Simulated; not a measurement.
**Formation energy of NaFeO2-type RbAcSe2**

Computed with an electronic-structure code (plane waves, PAW, 600 eV cutoff): r²SCAN, scalar-relativistic, no spin polarisation, 6×6×6 k-mesh, Gaussian smearing of 0.05 eV; PAW files: the program's generated set soft_2.

The start was a prototype's sites filled with these elements, not a measured cell.

Symmetry: R-3m, No. 166, trigonal system. Conventional cell: a = 4.607 Å, b = 4.607 Å, c = 23.979 Å, α = 90.00°, β = 90.00°, γ = 120.00°. Around Rb (site symmetry -3m) lie 6 Se at 3.53 Å. Ac (site symmetry -3m) is surrounded by 6 Se at 3.14 Å. Se (site symmetry 3m) has 3 Ac at 3.14 Å and 3 Rb at 3.53 Å as nearest neighbours. (Shells end 15 % past the nearest neighbour.)

The elements were computed in their standard states with the same datasets, cutoff and functional (metals past bismuth relaxed, though not below 94.5 % of their measured volumes, the rest of the way estimated from pressure and bulk modulus). Total energies depend on the potentials used, so only differences within one code and one set of settings carry meaning.

Energy of the relaxed cell (4 atoms, smearing extrapolated to zero): -30285.372 eV. Elements, in eV/atom: Rb -3277.995, Ac -16042.717, Se -5478.127.

What is the formation energy?

[-30285.372 − (1 × -3277.995 + 1 × -16042.717 + 2 × -5478.127)] / 4 = -2.10 eV/atom, or -203 kJ per mole of atoms.

The value is for 0 K, without zero-point energy. Uncorrected semilocal values for oxides, chalcogenides and halides often miss by tenths of an eV an atom. A negative value shows stability against the elements alone, not against other compounds or structures.

Bader charges against formal ones: Rb +0.80 (+1), Ac +2.02 (+3), Se −1.41 (−2). The cations give up 71 % of the formal charge; Bader charges stay under formal ones because the anions' density reaches into the cations' basins.

Formal charges Rb⁺, Ac³⁺, Se²⁻ balance and leave closed shells on every ion, so a band insulator is expected, and the gap is 2.91 eV.

Kohn–Sham gaps of semilocal functionals lie under measured ones, often by a third or more. For elements this heavy, spin–orbit coupling would shift levels and gaps; it isn't included here.

Wall time of the runs with 4 atoms in the input, where recorded: r2SCAN single point, 66 s; r2SCAN fixed-volume relaxation (5 runs), 72 to 83 s each. They ran on 4 threads (processor not recorded). This isn't a like-for-like benchmark. The program was a development build.
